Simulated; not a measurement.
**Cutoff convergence: GdCu5**

System: GdCu5, a cell derived from the structure in space group 191 by a strain and random displacements, 12 atoms in the cell.

```
CELL_PARAMETERS angstrom
-0.16849 0.00050 8.07567
5.10012 -0.01954 -0.10443
-2.56699 4.35985 0.05249
ATOMIC_POSITIONS crystal
Gd 0.80541 0.81087 0.06502
Cu 0.05274 0.36436 0.58621
Cu 0.80149 0.52049 0.41967
Cu 0.04850 0.86399 0.56749
Cu 0.80317 0.17842 0.72495
Cu 0.05836 0.32964 0.06123
Gd 0.31061 0.84557 0.06457
Cu 0.54814 0.33379 0.57045
Cu 0.30942 0.53063 0.41263
Cu 0.54924 0.81662 0.55005
Cu 0.30515 0.17328 0.73662
Cu 0.54507 0.32114 0.05180
```

Computed with PBE, plane waves, PAW datasets (generated hard set) in a development build.

k-mesh 1×3×3 Γ-centred; Fermi–Dirac smearing of 0.15 eV; starting moments Gd1 7, Gd7 7 μB; no spin–orbit coupling.

At 850 eV the pressure at a fixed basis is 3.47 GPa. Another run of the series gave 3.44 GPa at a fixed basis and an energy +0.4 meV/atom from the top run.

**Question.** Which cutoff did it use?
A. 500 eV
B. 600 eV
C. 700 eV

**Answer.** C. The series:

```json
{"cutoff (eV)": "500", "E − E(top) (meV/atom)": "12.6", "pressure at fixed basis (GPa)": "2.41", "corrected pressure (GPa)": "3.72", "rms force change (meV/Å)": "4.5"}
{"cutoff (eV)": "600", "E − E(top) (meV/atom)": "2.4", "pressure at fixed basis (GPa)": "3.35", "corrected pressure (GPa)": "3.51", "rms force change (meV/Å)": "1.0"}
{"cutoff (eV)": "700", "E − E(top) (meV/atom)": "0.4", "pressure at fixed basis (GPa)": "3.44", "corrected pressure (GPa)": "3.48", "rms force change (meV/Å)": "0.1"}
{"cutoff (eV)": "850", "E − E(top) (meV/atom)": "0.0", "pressure at fixed basis (GPa)": "3.47", "corrected pressure (GPa)": "3.47", "rms force change (meV/Å)": "0.0"}
```

The k-mesh is coarse, so these values belong to this mesh and can lie far from the converged ones. With an open f shell the self-consistent state may not be the lowest one.
